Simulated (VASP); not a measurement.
From an unnamed-code input to VASP: GaP (distorted CsCl)

Unnamed-code input

```yaml
crystal:
  lattice:
    - [3.1897, 0.0512, -0.0008]
    - [0.0512, 3.1185, -0.0512]
    - [-0.0008, -0.0512, 3.2568]
  atoms:
    - { symbol: Ga, position: [0.988, 0.014, 0.0164] }
    - { symbol: P, position: [0.5317, 0.5139, 0.5369] }
kpoints:
  mp_grid: { grid: [6, 6, 6] }
hamiltonian:
  xc: r2scan
scf:
  occupations: { method: fermi_dirac, width: 0.02 }
  n_extra_bands: 4
output:
  forces: true
  stress: true
  eigenvalues: true
```

Translate this input to VASP.



INCAR

```
LELF = .TRUE.
ALGO = Normal
LREAL = .FALSE.
ENCUT = 520
LWAVE = .FALSE.
METAGGA = R2SCAN
IBRION = -1
EDIFF = 1E-7
LCHARG = .TRUE.
LASPH = .TRUE.
ISMEAR = -1
SIGMA = 0.02
NELM = 120
NSW = 0
PREC = Accurate
ISIF = 2
NBANDS = 16
```

KPOINTS

```
KPOINTS created by Atomic Simulation Environment
0
Gamma
6 6 6
0 0 0
```

POSCAR

```
Ga P
 1.0000000000000000
     3.1897000000000002    0.0512000000000000   -0.0008000000000000
     0.0512000000000000    3.1185000000000000   -0.0512000000000000
    -0.0008000000000000   -0.0512000000000000    3.2568000000000001
 Ga  P
   1   1
Cartesian
  3.1521272800000002  0.0934049200000000  0.0519043200000000
  1.7218456500000001  1.6023309100000001  1.7218388800000002
```

VASP ran with the recommended PBE PAW datasets (18 valence electrons in the cell). Other inputs would serve too.

```tsv
	unnamed code	VASP
gap between bands v and c on the k mesh	-3.75 eV (bands overlap: a metal)	-3.75 eV (bands overlap: a metal)
least direct gap on the k mesh	0.14 eV	0.14 eV
pressure	1.4 GPa	1.3 GPa
largest force	0.08 eV/Å	0.08 eV/Å
```

The two codes use different PAW datasets and cutoffs. VASP's cell holds 18 valence electrons and the unnamed code's 18. The unnamed code's stress includes a Pulay correction; VASP's doesn't.

Timing: the r2SCAN single point behind this (2 atoms in its input) needed 47 s (wall time) on one MPI rank of Intel Xeon 6975P-C. Command: `mpirun -np 1 vasp_std`. The host was shared, so the time is rough.
